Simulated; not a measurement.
Level of theory: DFT PBE, scalar-relativistic, plane waves, PAW. All cells share a 420 eV cutoff and Γ-centred k meshes spaced at most about 0.3 Å⁻¹ (about 0.25 or finer for metals, 2π included). No spin polarisation in the final relaxations.

Each of these unrelaxed guesses is relaxed in cell and atoms within its symmetry. A guess keeps its type if space group and coordination stay and the shape of the cell changes little (axis ratios within about 15 %, angles within 6°); the volume may change.

1. Si5Ge

```cif
data_structure
_symmetry_space_group_name_H-M 'P-6m2'
_symmetry_Int_Tables_number 187
_cell_length_a 2.8278
_cell_length_b 2.8278
_cell_length_c 13.7564
_cell_angle_alpha 90.000
_cell_angle_beta 90.000
_cell_angle_gamma 120.000
_cell_volume 95.26
loop_
_atom_site_label
_atom_site_type_symbol
_atom_site_symmetry_multiplicity
_atom_site_Wyckoff_symbol
_atom_site_fract_x
_atom_site_fract_y
_atom_site_fract_z
_atom_site_occupancy
Si1 Si 2 i 0.66667 0.33333 0.83333 1
Si2 Si 2 h 0.33333 0.66667 0.66667 1
Si3 Si 1 c 0.33333 0.66667 0.00000 1
Ge1 Ge 1 f 0.66667 0.33333 0.50000 1
```

2. Nb2SiN2

```cif
data_structure
_symmetry_space_group_name_H-M 'R-3m:H'
_symmetry_Int_Tables_number 166
_cell_length_a 4.3004
_cell_length_b 4.3004
_cell_length_c 13.5246
_cell_angle_alpha 90.000
_cell_angle_beta 90.000
_cell_angle_gamma 120.000
_cell_volume 216.61
loop_
_atom_site_label
_atom_site_type_symbol
_atom_site_symmetry_multiplicity
_atom_site_Wyckoff_symbol
_atom_site_fract_x
_atom_site_fract_y
_atom_site_fract_z
_atom_site_occupancy
Nb1 Nb 6 c 0.33333 0.66667 0.76874 1
Si1 Si 3 b 0.66667 0.33333 0.83333 1
N1 N 6 c 0.00000 0.00000 0.67656 1
```

3. Be2Zn3Te5

```cif
data_structure
_symmetry_space_group_name_H-M 'R-3m:H'
_symmetry_Int_Tables_number 166
_cell_length_a 4.0294
_cell_length_b 4.0294
_cell_length_c 49.3499
_cell_angle_alpha 90.000
_cell_angle_beta 90.000
_cell_angle_gamma 120.000
_cell_volume 693.90
loop_
_atom_site_label
_atom_site_type_symbol
_atom_site_symmetry_multiplicity
_atom_site_Wyckoff_symbol
_atom_site_fract_x
_atom_site_fract_y
_atom_site_fract_z
_atom_site_occupancy
Be1 Be 6 c 0.00000 0.00000 0.20000 1
Zn1 Zn 3 a 0.00000 0.00000 0.00000 1
Zn2 Zn 6 c 0.33333 0.66667 0.26667 1
Te1 Te 6 c 0.00000 0.00000 0.30000 1
Te2 Te 6 c 0.66667 0.33333 0.23333 1
Te3 Te 3 b 0.33333 0.66667 0.16667 1
```

4. Hf2SiOF2

```cif
data_structure
_symmetry_space_group_name_H-M 'P-3m1'
_symmetry_Int_Tables_number 164
_cell_length_a 3.7432
_cell_length_b 3.7432
_cell_length_c 6.2331
_cell_angle_alpha 90.000
_cell_angle_beta 90.000
_cell_angle_gamma 120.000
_cell_volume 75.63
loop_
_atom_site_label
_atom_site_type_symbol
_atom_site_symmetry_multiplicity
_atom_site_Wyckoff_symbol
_atom_site_fract_x
_atom_site_fract_y
_atom_site_fract_z
_atom_site_occupancy
Hf1 Hf 2 d 0.33333 0.66667 0.26408 1
Si1 Si 1 b 0.00000 0.00000 0.50000 1
O1 O 1 a 0.00000 0.00000 0.00000 1
F1 F 2 d 0.33333 0.66667 0.66814 1
```

5. Sn4Se3S

```cif
data_structure
_symmetry_space_group_name_H-M 'Cmmm'
_symmetry_Int_Tables_number 65
_cell_length_a 8.5459
_cell_length_b 12.0857
_cell_length_c 4.2730
_cell_angle_alpha 90.000
_cell_angle_beta 90.000
_cell_angle_gamma 90.000
_cell_volume 441.33
loop_
_atom_site_label
_atom_site_type_symbol
_atom_site_symmetry_multiplicity
_atom_site_Wyckoff_symbol
_atom_site_fract_x
_atom_site_fract_y
_atom_site_fract_z
_atom_site_occupancy
Sn1 Sn 4 g 0.75000 0.00000 0.00000 1
Sn2 Sn 4 j 0.50000 0.75000 0.50000 1
Se1 Se 4 e 0.25000 0.25000 0.00000 1
Se2 Se 2 d 0.00000 0.00000 0.50000 1
S1 S 2 c 0.50000 0.00000 0.50000 1
```

Task: Which guesses survive the relaxation?

Result: Guesses 1, 3 and 5 keep their type.

```
guess  kept  start group  end group  V start (Å³/atom)  V end  b/a and c/a, end over start  nearest neighbours start  nearest neighbours end
    1   yes        P-6m2      P-6m2               15.9   15.3                   1.00, 1.04              Ge 12, Si 12            Ge 12, Si 12
    2    no         R-3m       R-3m               14.4   13.8                   1.00, 1.67          N 4, Nb 11, Si 8         N 4, Nb 3, Si 2
    3   yes         R-3m       R-3m               23.1   22.2                   1.00, 1.01          Be 6, Te 6, Zn 6        Be 6, Te 6, Zn 6
    4    no        P-3m1      P-3m1               12.6   13.0                   1.00, 1.03    F 7, Hf 4, O 14, Si 12  F 7, Hf 4, O 12, Si 14
    5   yes         Cmmm       Cmmm               27.6   27.1                   1.00, 1.00           S 6, Se 6, Sn 6         S 6, Se 6, Sn 6
```

Neighbours count within 15 % of an atom's shortest distance; end groups are read at 0.02 Å (0.05 Å in metals).

Spin–orbit coupling, which can matter for Hf and Te, is left out. A magnetic state wasn't ruled out in cells without spin, among them Nb2SiN2 R-3m. Cells relaxed within their symmetry can be saddle points.

Time and hardware: 5 of the runs behind this (PBE cell relaxation; inputs of 5 to 10 atoms) needed 95 s to 44 min of wall time each (median 6.5 min), on one thread of various AMD EPYC, Arm Neoverse and Intel Xeon processors. Launch command: `dft run input.yaml --threads 1 --pin off --max-ram 2560MiB --backend cpu --events-out ev --progress --plain --runs-dir out`. The hosts were shared, and the program was a development build.
